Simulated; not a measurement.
Computed with DFT PBE, scalar-relativistic, plane waves, PAW. All cells share a 420 eV cutoff and Γ-centred k meshes spaced at most about 0.3 Å⁻¹ (about 0.25 or finer for metals, 2π included). Collinear spin in cells that started with moments and kept them past the coarse steps, no spin elsewhere.

Each of these unrelaxed guesses is relaxed in cell and atoms within its symmetry. A guess keeps its type if space group and coordination stay and the shape of the cell changes little (axis ratios within about 15 %, angles within 6°); the volume may change.

1. KHf3O2

Space group P4/mmm (No. 123). a = 3.507 Å, b = 3.507 Å, c = 11.104 Å, α = 90.00°, β = 90.00°, γ = 90.00°
```json
{"atom": "K", "site": "1a", "symmetry": "4/mmm", "x": "0.0000", "y": "0.0000", "z": "0.0000"}
{"atom": "Hf", "site": "2h", "symmetry": "4mm", "x": "0.5000", "y": "0.5000", "z": "0.1787"}
{"atom": "Hf", "site": "1d", "symmetry": "4/mmm", "x": "0.5000", "y": "0.5000", "z": "0.5000"}
{"atom": "O", "site": "2g", "symmetry": "4mm", "x": "0.0000", "y": "0.0000", "z": "0.3334"}
```

2. LaCuIr4

Space group F-43m (No. 216). a = 7.210 Å, b = 7.210 Å, c = 7.210 Å, α = 90.00°, β = 90.00°, γ = 90.00°
| atom | site | symmetry | x | y | z |
| --- | --- | --- | --- | --- | --- |
| La | 4a | -43m | 0.0000 | 0.0000 | 0.0000 |
| Cu | 4c | -43m | 0.2500 | 0.2500 | 0.2500 |
| Ir | 16e | .3m | 0.8751 | 0.3751 | 0.1249 |

3. CaZnC2N2

Space group P-1 (No. 2). a = 4.221 Å, b = 4.452 Å, c = 8.561 Å, α = 98.60°, β = 91.11°, γ = 108.72°
| atom | site | symmetry | x | y | z |
| --- | --- | --- | --- | --- | --- |
| Ca | 1a | -1 | 0.0000 | 0.0000 | 0.0000 |
| Zn | 1h | -1 | 0.5000 | 0.5000 | 0.5000 |
| C | 2i | 1 | 0.8007 | 0.8007 | 0.1993 |
| N | 2i | 1 | 0.6900 | 0.6900 | 0.3100 |

4. MoW2 (collinear spin from parallel moments)

Space group Fd-3m:1 (No. 227). a = 7.865 Å, b = 7.865 Å, c = 7.865 Å, α = 90.00°, β = 90.00°, γ = 90.00°
| atom | site | symmetry | x | y | z |
| --- | --- | --- | --- | --- | --- |
| Mo | 8a | -43m | 0.5000 | 0.0000 | 0.5000 |
| W | 16d | .-3m | 0.1250 | 0.6250 | 0.1250 |

5. Sc2SiSe

Space group P6_3/mmc (No. 194). a = 3.789 Å, b = 3.789 Å, c = 13.131 Å, α = 90.00°, β = 90.00°, γ = 120.00°
```
atom  site  symmetry       x       y       z
  Sc    4f       3m. 0.6667  0.3333  0.6028
  Si    2a      -3m. 0.0000  0.0000  0.5000
  Se    2d      -6m2  0.6667  0.3333  0.2500
```

Problem. Which guesses survive the relaxation?

Solution. Guesses 2, 4 and 5 keep their type. Symmetry leaves only the cell edge free in guess 4, so these can't change.

```
guess  kept  start group  end group  V start (Å³/atom)  V end  b/a and c/a, end over start  nearest neighbours start  nearest neighbours end
    1    no       P4/mmm     P4/mmm               22.8   19.0                   1.00, 1.30        Hf 8/12, K 12, O 8        Hf 4/6, K 6, O 4
    2   yes        F-43m      F-43m               15.6   17.8                   1.00, 1.00        Cu 16, Ir 6, La 16      Cu 16, Ir 6, La 16
    3    no          P-1       R-3m               25.0   17.0                            -      C 1, Ca 2, N 1, Zn 2    C 1, Ca 6, N 1, Zn 2
    4   yes        Fd-3m      Fd-3m               20.3   16.9                   1.00, 1.00                Mo 16, W 6              Mo 16, W 6
    5   yes     P6_3/mmc   P6_3/mmc               20.4   20.8                   1.00, 0.99          Sc 6, Se 6, Si 6        Sc 6, Se 6, Si 6
```

Neighbours count within 15 % of an atom's shortest distance; end groups are read at 0.02 Å (0.05 Å in metals).

Spin–orbit coupling, which can matter for Hf, Ir and W, is left out. In KHf3O2 P4/mmm an odd number of electrons in the primitive cell allows no gap without spin; a larger cell or a magnetic state could open one. A magnetic state wasn't ruled out in cells without spin, among them KHf3O2 P4/mmm. Cells relaxed within their symmetry can be saddle points.

In counts of neighbours, a slash parts the counts of unlike sites.

Cost: 5 of the runs behind this (PBE cell relaxation; inputs of 6 to 8 atoms) needed 56 s to 6.8 min of wall time each (median 2.3 min), on one thread of various Arm Neoverse and Intel Xeon processors. Launch command: `dft run input.yaml --threads 1 --pin off --max-ram 2560MiB --backend cpu --events-out ev --progress --plain --runs-dir out`. The hosts were shared with other jobs. The program was a development build.
